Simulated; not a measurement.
Calculated with an electronic-structure code: NaAg2, relaxation

The input file (plane waves):

```yaml
crystal:
  lattice:
    - [0.009786, 4.014861, 4.105086]
    - [3.982698, 0.019626, 4.095245]
    - [4.019611, 4.041934, -0.017287]
  atoms:
    - { symbol: Ag, position: [0.634711, 0.61987, 0.641803] }
    - { symbol: Ag, position: [0.121851, 0.635423, 0.631639] }
    - { symbol: Ag, position: [0.604082, 0.648354, 0.100516] }
    - { symbol: Ag, position: [0.644237, 0.056238, 0.67374] }
    - { symbol: Na, position: [0.983667, 0.030296, 0.954232] }
    - { symbol: Na, position: [0.226762, 0.271262, 0.237358] }
kpoints:
  mp_grid: { grid: [4, 4, 4], shift: [0.0, 0.5, 0.0] }
magnetization:
  spin_polarized: true
scf:
  occupations: { method: fermi_dirac }
  lower_state_search: "off"
hamiltonian:
  pseudopotentials: { kind: paw }
  xc: pbe
basis:
  ecutwfc: 420
  fft_grid_basis: typed
relax:
  max_steps: 80
  cell: { p_target: 0.0 }
output:
  forces: true
  stress: true
  eigenvalues: true
  populations: true
  elf: true
  write_potential: true
  volumetric_format: npy
  dos:
    e_range: [-12, 8]
    de: 0.05
    projected: { site_lists: { Ag: [Ag], Na: [Na] } }
  bader: false
checkpoint:
  read: saved_state
```

The command:

```bash
dft run input.yaml --threads 2 --pin off --max-ram 4096MiB --backend cpu --events-out ev --progress --plain --runs-dir out
```

Origin of the cell: a strained cell with displaced atoms, so it need not be a known compound.

The smearing width isn't typed, so it takes its default of 0.1 eV.

The saved state is a converged single point of the same cell.

Steps («new basis» is an SCF on plane waves selected anew at the same cell):

| step | ΔF (meV/atom) | max force component (eV/Å) | P (GPa) | volume (Å³) | SCF iterations | step was |
| --- | --- | --- | --- | --- | --- | --- |
| 1 | 0.0 | 2.988 | 3.78 | 131.96 | 7 | accepted |
| 2 | -147.4 | 0.662 | 0.51 | 129.50 | 8 | accepted |
| 3 | -176.9 | 0.021 | -0.30 | 130.01 | 7 | accepted |
| 4 | -177.4 | 0.004 | 0.06 | 128.95 | 5 | accepted |
| 5 | -177.4 | 0.000 | 0.00 | 129.12 | 5 | accepted |
| 6 | -177.2 | 0.000 | 0.00 | 129.12 | 7 | new basis |

Step 1, with forces in eV/Å:

```xyz
6
Lattice="0.010 4.015 4.105 3.983 0.020 4.095 4.020 4.042 -0.017" Properties=species:S:1:pos:R:3:forces:R:3 pbc="T T T" step=1
Ag    5.055    5.155    5.133   -1.402   -1.101   -0.870
Ag    5.071    3.055    3.092   -1.344    1.074    0.444
Ag    2.992    2.844    5.133    1.009    2.537   -2.224
Ag    2.938    5.311    2.863    1.580   -2.988    2.684
Na    3.966    7.807    4.146    0.168    0.395   -0.027
Na    2.037    1.875    2.038   -0.011    0.083   -0.007
```

Step 2, with forces in eV/Å:

```xyz
6
Lattice="0.003 3.972 4.063 3.983 -0.017 4.082 3.980 3.988 -0.013" Properties=species:S:1:pos:R:3:forces:R:3 pbc="T T T" step=2
Ag    4.944    4.985    5.045    0.037    0.098    0.217
Ag    4.967    3.035    3.103    0.086   -0.208   -0.492
Ag    3.047    2.898    5.034   -0.272    0.390   -0.097
Ag    2.989    5.105    2.946    0.055   -0.662    0.427
Na    3.942    7.768    4.098    0.110    0.280   -0.054
Na    2.019    1.862    2.024   -0.016    0.100   -0.001
```

Step 3, with forces in eV/Å:

```xyz
6
Lattice="0.003 3.935 3.961 4.076 -0.145 4.105 3.945 3.953 -0.015" Properties=species:S:1:pos:R:3:forces:R:3 pbc="T T T" step=3
Ag    5.012    4.814    5.017    0.003   -0.005    0.000
Ag    5.014    2.846    3.037    0.000   -0.005   -0.002
Ag    3.045    2.832    5.025   -0.002    0.010   -0.008
Ag    2.978    4.887    2.960   -0.003   -0.017    0.014
Na    3.951    7.849    3.936   -0.011    0.021   -0.014
Na    2.005    1.902    1.997    0.013   -0.003    0.009
```

Step 6, with forces in eV/Å:

```xyz
6
Lattice="0.001 3.947 3.949 4.078 -0.130 4.076 3.947 3.948 0.000" Properties=species:S:1:pos:R:3:forces:R:3 pbc="T T T" step=6
Ag    5.017    4.823    5.000    0.000    0.000    0.000
Ag    5.017    2.850    3.026    0.000    0.000    0.000
Ag    3.043    2.849    5.000    0.000    0.000    0.000
Ag    2.978    4.888    2.962    0.000    0.000    0.000
Na    3.945    7.869    3.930    0.000    0.000    0.000
Na    2.011    1.907    1.995    0.000    0.000    0.000
```

```
Free energy lowered by                                                                 : 177.2 meV/atom
Volume change                                                                          : -2.16 %
Final pressure                                                                         : 0.00 GPa
Relaxation steps listed                                                                : 6
Formation energy (elements under the same functional, gases as molecules, uncorrected) : -0.113 eV/atom
```

Caveats: spin is on but no moment was typed; the k mesh is coarse if the cell is a metal.

It ran for 2.5 min on 2 threads of Arm Neoverse N1 (shared host), peak memory 0.57 GiB, from a saved density.
